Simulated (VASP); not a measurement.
Ni5C2, a slab with vacuum:

```
Ni C
1.0
     2.49200    0.00000    0.00000
    -1.24600    2.15814    0.00000
     0.00000    0.00000   24.13600
Ni C
5 2
Direct
  0.00000 0.00000 0.26931
  0.33333 0.66667 0.35358
  0.66667 0.33333 0.43785
  0.00000 0.00000 0.52212
  0.33333 0.66667 0.60640
  0.33333 0.66667 0.73069
  0.66667 0.33333 0.73069
```

The cell was built by a generator and needn't be a form met in nature.

Base run:

| Item | Value |
| --- | --- |
| Program | VASP 6.6.1 |
| Functional | vdW-DF2 |
| Potentials or basis | VASP PAW PBE potentials, release 64 (Ni, C) |
| Cutoff | 520 eV |
| k mesh | 12 × 12 × 1 |
| Occupations | fermi-dirac, width 0.05 eV |
| Spin | collinear spin, ferromagnetic start |
| Starting moments | [1.0, 1.0, 1.0, 1.0, 1.0, 0.0, 0.0] μB |

Its results: band gap on the k mesh none (metal or under the smearing width); net moment 3.17 μB per cell; site moments Ni +0.64, +0.65, +0.63, +0.66; C -0.00, +0.01 μB; largest force 0.335 eV/Å.

Q: The run is repeated on the same cell with these changes: functional from vdW-DF2 to rev-vdW-DF2. What comes out?

A: Band gap on the k mesh none (metal or under the smearing width); net moment 3.33 μB per cell; site moments Ni +0.67, +0.69, +0.66; C -0.00, +0.01 μB; largest force 0.301 eV/Å.

Caveats: the PAW data sets were made with another functional, which shifts forces and pressure a little.

Wall time of the runs with 7 atoms in the input: rev-vdW-DF2 single point, 9.3 min; vdW-DF2 single point, 10 min. They ran on one MPI rank of AMD EPYC 9R45 (Zen 5). Launch command: `mpirun -np 1 vasp_std > vasp.out`. Each time covers all that its run computed. The hosts were shared with other jobs, which can slow a run.
